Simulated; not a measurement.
**NaGa$_{3}$, a cell with a point defect**

```xyz
4
Lattice="-0.0637 4.3463 -0.0574 4.2548 -0.0637 0.1055 1.9558 2.2174 -5.3673" Properties=species:S:1:pos:R:3 pbc="T T T"
Ga    2.2165    2.0977   -1.1826
Ga    4.0042    4.1986   -4.1425
Na    0.0134    4.2349   -0.2377
Ga    4.2441    2.3794   -2.5773
```

Single point with RPBE, no spin polarisation. Cutoff 420 eV, PAW datasets, 5×5×4 (shifted by 0, 0.5, 0 steps) k mesh, fermi-dirac filling (width 0.1 eV).

- Forces: The largest is on Ga4: 1.23 eV/Å, components (0.61, -1.05, 0.17). It makes 142° with the line to a nearest neighbour, Ga2 at 2.41 Å, pointing away from it.
- Charges: Bader charges in e: Na +0.79, Ga -0.31 to -0.23. In the mean Na gives up most and Ga takes most.
- Formation energy: 0.10 eV an atom against the elements' usual phases (free molecules for gases, crystals otherwise, with no correction for O₂ or N₂), so at this geometry it isn't bound against them. Relaxing would lower it.
- At the Fermi level: It is a metal, with about 2.1 states/eV a cell as the mean within 0.25 eV of the Fermi level, mostly Ga p (89 %).

Origin: a cell with a point defect, so it need not be a known compound. Caveats: the k mesh is coarse if the cell is a metal; forces of this functional can be a tenth off on these datasets.

The run behind this (4 atoms in its input) took 21 s of wall time on 2 threads (processor not recorded). The program was a development build.
